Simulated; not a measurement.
# ZrO2 (fluorite structure)

Level of theory: DFT, PBE, scalar-relativistic, no spin polarisation; plane waves to 420 eV with PAW datasets, 7×7×7 k-mesh, Gaussian smearing of 0.05 eV. The datasets are the program's generated set soft_2.

```xyz
6
Lattice="0.0000 2.5579 2.5579 2.5579 0.0000 2.5579 5.1158 5.1158 0.0000" Properties=species:S:1:pos:R:3 pbc="T T T"
Zr    0.0000    0.0000    0.0000
O     1.2790    1.2790    1.2790
O     3.8369    3.8369    3.8369
Zr    2.5579    2.5579    0.0000
O     3.8369    3.8369    1.2790
O     6.3948    6.3948    3.8369
```

The start was a prototype's sites filled with these elements; the Crystallography Open Database holds the compound in this structure.

The cell above (space group Fm-3m at a tolerance of 0.05 Å) comes from a relaxation within its symmetry on a finer mesh. All atoms were then moved at random (spread 0.15 Å) and the cell was relaxed without symmetry.

**Question.** What does it relax into?

**Answer.** It returns: the energy ends within 0.1 meV/atom of the undisturbed cell and space group Fm-3m is found again (tolerance 0.05 Å). The test covers only distortions that fit this cell.

Wall time of the runs with 6 atoms in the input, where recorded: PBE single point, 1.8 s; PBE cell relaxation, 81 s. They ran on 2 threads of Arm Neoverse V2. Each time covers all that its run computed. The hosts were shared with other jobs. The program was a development build.
